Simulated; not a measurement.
# Pressure against volume in Al₃H₂

The cell was found from a proposed guess, not taken from experiment.

All numbers below come from an electronic-structure code, DFT PBE, scalar-relativistic, plane waves, PAW. Cutoff 420 eV, Γ-centred 12×12×4 mesh (5-atom cell), Gaussian smearing of 0.10 eV, no spin polarisation.

```cif
data_structure
_symmetry_space_group_name_H-M 'P 1'
_symmetry_Int_Tables_number 1
_cell_length_a 2.8329
_cell_length_b 2.8329
_cell_length_c 11.7230
_cell_angle_alpha 90.000
_cell_angle_beta 90.000
_cell_angle_gamma 120.000
_cell_volume 81.48
loop_
_atom_site_label
_atom_site_type_symbol
_atom_site_fract_x
_atom_site_fract_y
_atom_site_fract_z
_atom_site_occupancy
Al1 Al 0.66667 0.33333 0.80286 1
Al2 Al 0.33333 0.66667 0.19714 1
Al3 Al 0.00000 0.00000 0.00000 1
H1 H 0.00000 0.00000 0.46798 1
H2 H 0.00000 0.00000 0.53202 1
```

The cell was set to several volumes, with shape and atoms relaxed at each where symmetry leaves them free. Pressure is positive in compression, and energies count from the lowest row. No row has a gap on its mesh.

| row | V (Å³/atom) | P (GPa) | ΔE (meV/atom) |
| --- | --- | --- | --- |
| 1 | 14.340 | 1.50 | 7.4 |
| 2 | 14.828 | 0.86 | 4.2 |
| 3 | 15.317 | ? | ? |
| 4 | 15.806 | 0.26 | 0.5 |
| 5 | 16.295 | 0.03 | 0.0 |
| 6 | 16.784 | -0.10 | 0.1 |
| 7 | 17.273 | -0.15 | 0.4 |
| 8 | 17.925 | -0.17 | 0.9 |

Question: Find B = −V·ΔP/ΔV from rows 4 and 6 and from rows 1 and 2, and from the two its slope B′ and its value B0 at zero pressure.

Answer: Rows 4 and 6 give −(15.806 + 16.784)/2 × (-0.10 − (0.26))/(16.784 − 15.806) = 6.0 GPa at a mean pressure of 0.08 GPa. Rows 1 and 2 give −(14.340 + 14.828)/2 × (0.86 − (1.50))/(14.828 − 14.340) = 19.1 GPa at a mean pressure of 1.18 GPa. So B′ = (19.1 − 6.0)/(1.18 − (0.08)) = 11.91 and B0 = 6.0 − 11.91 × (0.08) = 5.0 GPa. A third-order Birch–Murnaghan fit to all the energies gives B0 = 4.4 GPa and B′ = 12.4.

Question: Estimate the pressure and energy of row 3.

Answer: From row 5, V0 = 16.295 × (1 + (0.03)/5.0) = 16.393 Å³/atom. Murnaghan's form P = (B0/B′)·[(V0/V)^B′ − 1] gives (5.0/11.91) × [(16.393/15.317)^11.91 − 1] = 0.52 GPa; the computed pressure is 0.57 GPa, so the estimate is off by -0.05 GPa. The work of compression from row 4, with the mean of the two pressures, gives ΔE = 0.5 + (0.52 + 0.26)/2 × (15.806 − 15.317)/160.2 × 1000 = 1.7 meV/atom (1 eV/Å³ = 160.2 GPa); the computed value is 1.8 meV/atom.

No dispersion correction is applied, so the spacing and binding between layers, chains or molecules are poorly described. The cell is a metal run without spin; a magnetic state may lie lower. All volumes keep the k mesh of the relaxed cell. A later test with randomly moved atoms ended 5 meV/atom lower on a coarse mesh, in P1 at a loose tolerance, which is no clear verdict on its stability.

Wall time of the runs with 5 atoms in the input, where recorded: PBE fixed-volume relaxation (7 runs), 13 to 22 s each; PBE cell relaxation (2 runs), 9.5 to 26 s each. They ran on one thread of AMD EPYC 7R43 (Zen 3). Launch command: `dft run input.yaml --threads 1 --pin off --max-ram 2560MiB --backend cpu --events-out ev --progress --plain --runs-dir out`. The times give a sense of scale, and aren't a controlled comparison. The hosts were shared, so the times are rough. The program was a development build.
